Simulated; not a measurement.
TlS, a known structure type with other elements, at an estimated volume

```xyz
8
Lattice="-3.7811 3.7170 3.2982 3.7466 -3.7144 3.2558 3.8048 3.7381 -3.2952" Properties=species:S:1:pos:R:3 pbc="T T T"
Tl    0.0174    3.7487    1.7254
Tl    3.7240    0.1129    1.5823
Tl    0.0349    0.0141    1.5604
Tl    3.7729    3.7146    1.6316
S     1.4596    5.0286    0.0834
S     2.4652    1.4263    0.1484
S     2.3713   -1.2657    3.2778
S     1.2794    2.2969    3.2604
```

Method: r2SCAN, no spin polarisation; PAW, plane waves to 500 eV, 4×4×4 Γ-centred mesh, gaussian occupations (width 0.2383 eV), atoms fixed.

Problem. Which orbitals make up the band edges?

Solution. Within 0.7 eV of the edges, the states project mainly on S p (63 %) and Tl s (28 %) below the gap and on S p (43 %), Tl s (33 %) and Tl p (16 %) above it.

Problem. What is the band gap?

Solution. The gap is 0.60 eV, indirect (the least direct gap found is 1.15 eV).

Problem. Is the cell too large or too small?

Solution. The pressure is 7.9 GPa (compression positive), so with the atoms held at these fractions the cell would first expand; the forces are large, so a full relaxation may end otherwise. The principal stresses 5.3, 6.1, 12.3 GPa differ, so its shape would change too.

Problem. What is the formation energy?

Solution. -0.22 eV an atom against the elements' usual phases (free molecules for gases, crystals otherwise, with no correction for O₂ or N₂), so it is bound against them; other compounds may still compete. Relaxing would lower it.

Problem. Which atom feels the largest force, and which way?

Solution. The largest is on Tl2: 2.64 eV/Å, components (1.29, -1.29, 1.90). It makes 172° with the line to a nearest neighbour, S6 at 2.32 Å, pointing away from it.

Origin: a known structure type with other elements, at an estimated volume, so it need not be a known compound. Caveats: no spin-orbit coupling, which can shift this gap by tenths of an eV; atoms or cell far from equilibrium; wide smearing; the gap is not wide against the smearing.

Time and hardware: the run behind this (8 atoms in its input) needed 66 s of wall time on one thread (processor not recorded). The program was a development build.
